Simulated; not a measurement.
# ZnSiP2: the cost of one run

Program: an electronic-structure code. Level of theory: DFT, plane waves, PAW, no spin polarisation. These are calculated values, not measurements.

**1. The starting structure**

The cell holds 16 atoms (P8Si4Zn4): a = 7.444 Å, b = 7.444 Å, c = 5.448 Å, α = 90.00°, β = 90.00°, γ = 90.00°.

As a file:

```xyz
16
Lattice="7.4437 0.0000 0.0000 0.0000 7.4437 0.0000 0.0000 0.0000 5.4480" Properties=species:S:1:pos:R:3 pbc="T T T"
Zn    0.0000    0.0000    0.0000
P     0.0000    1.8609    1.4041
Si    1.8609    1.8609    2.7240
P     1.8609    0.0000    4.0439
Zn    0.0000    3.7218    0.0000
P     0.0000    5.5828    1.4041
Si    1.8609    5.5828    2.7240
P     1.8609    3.7218    4.0439
Zn    3.7218    0.0000    0.0000
P     3.7218    1.8609    1.4041
Si    5.5828    1.8609    2.7240
P     5.5828    0.0000    4.0439
Zn    3.7218    3.7218    0.0000
P     3.7218    5.5828    1.4041
Si    5.5828    5.5828    2.7240
P     5.5828    3.7218    4.0439
```

**2. Run 1: PBE**

input.yaml

```yaml
crystal:
  lattice:
    - [7.4436756808, 0.0, 0.0]
    - [0.0, 7.4436756808, 0.0]
    - [0.0, 0.0, 5.4479816544]
  atoms:
    - { symbol: Zn, position: [0.0, 0.0, 0.0] }
    - { symbol: P, position: [0.0, 0.25, 0.2577230772] }
    - { symbol: Si, position: [0.25, 0.25, 0.5] }
    - { symbol: P, position: [0.25, 0.0, 0.7422769228] }
    - { symbol: Zn, position: [0.0, 0.5, 0.0] }
    - { symbol: P, position: [0.0, 0.75, 0.2577230772] }
    - { symbol: Si, position: [0.25, 0.75, 0.5] }
    - { symbol: P, position: [0.25, 0.5, 0.7422769228] }
    - { symbol: Zn, position: [0.5, 0.0, 0.0] }
    - { symbol: P, position: [0.5, 0.25, 0.2577230772] }
    - { symbol: Si, position: [0.75, 0.25, 0.5] }
    - { symbol: P, position: [0.75, 0.0, 0.7422769228] }
    - { symbol: Zn, position: [0.5, 0.5, 0.0] }
    - { symbol: P, position: [0.5, 0.75, 0.2577230772] }
    - { symbol: Si, position: [0.75, 0.75, 0.5] }
    - { symbol: P, position: [0.75, 0.5, 0.7422769228] }
kpoints:
  mp_grid: { grid: [2, 2, 2] }
hamiltonian:
  xc: pbe
scf:
  occupations: { method: fermi_dirac, width: 0.026 }
md:
  ensemble: nve
  temperature: 300
  timestep: 3.0
  n_steps: 20
  initial_velocities: maxwell_boltzmann
  seed: 8296
```

On the command line:

```
> dft run input.yaml --threads 4 --pin off --max-ram 3686MiB --backend cpu --events-out ev --progress --plain --runs-dir out
```

Q: Estimate wall time and peak memory on 4 threads of Arm Neoverse N1, shared host.

About 80 s, with a peak of 0.93 GiB.
